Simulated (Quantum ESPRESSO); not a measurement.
TiS, 4 atoms in the cell. Symmetry: P6_3mc, No. 186, hexagonal system. Conventional cell: a = 4.183 Å, b = 4.183 Å, c = 6.851 Å, α = 90.00°, β = 90.00°, γ = 120.00°. Ti (site symmetry 3m) has 4 S at 2.56 to 2.57 Å as nearest neighbours. S (site symmetry 3m) has 4 Ti at 2.56 to 2.57 Å as nearest neighbours. The cell comes from a database or a generator and needn't be the stable form of this composition.

```yaml
Program: Quantum ESPRESSO 7.5
Task: single point
Functional: PBEsol
Potentials_or_basis: PseudoDojo 0.4.1 SR PBEsol standard
Cutoff: 1143 eV
Density_cutoff: 4572 eV
k_mesh: 5 × 5 × 3
Occupations: gaussian, width 0.05 eV
Spin: collinear spin, ferromagnetic start
Starting_moments: "[2.0, 2.0, 0.0, 0.0] μB"
Hubbard_terms: Ti d U = 6 eV
Hubbard_projectors: atomic
Double: 4
Start_of_the_occupations: atomic
Moments_locked: none
Magnetic_state_asked_for: free
Formal_shell_electrons: 1 d2, 2 d2
SCF_threshold: 1.6e-07 Ry
Most_SCF_iterations: 100
Mixing_ndim: 20
Mixing_beta: 0.7
```

Potentials or basis: PseudoDojo 0.4.1 SR PBEsol standard.

Run with:

```sh
$ OMP_NUM_THREADS=1 mpirun -n 2 pw.x -nk 2 -in pw.in > pw.out
```

Hardware: 2 MPI ranks on Arm Neoverse V2, with other jobs on the host.

How long does it take, and how much memory?

Wall time 49 s on 2 MPI ranks on Arm Neoverse V2, with other jobs on the host, peak memory 0.56 GiB a rank. Counts: scf iterations 12, k pools 2, bands 29, k points 10, g dense 72795.
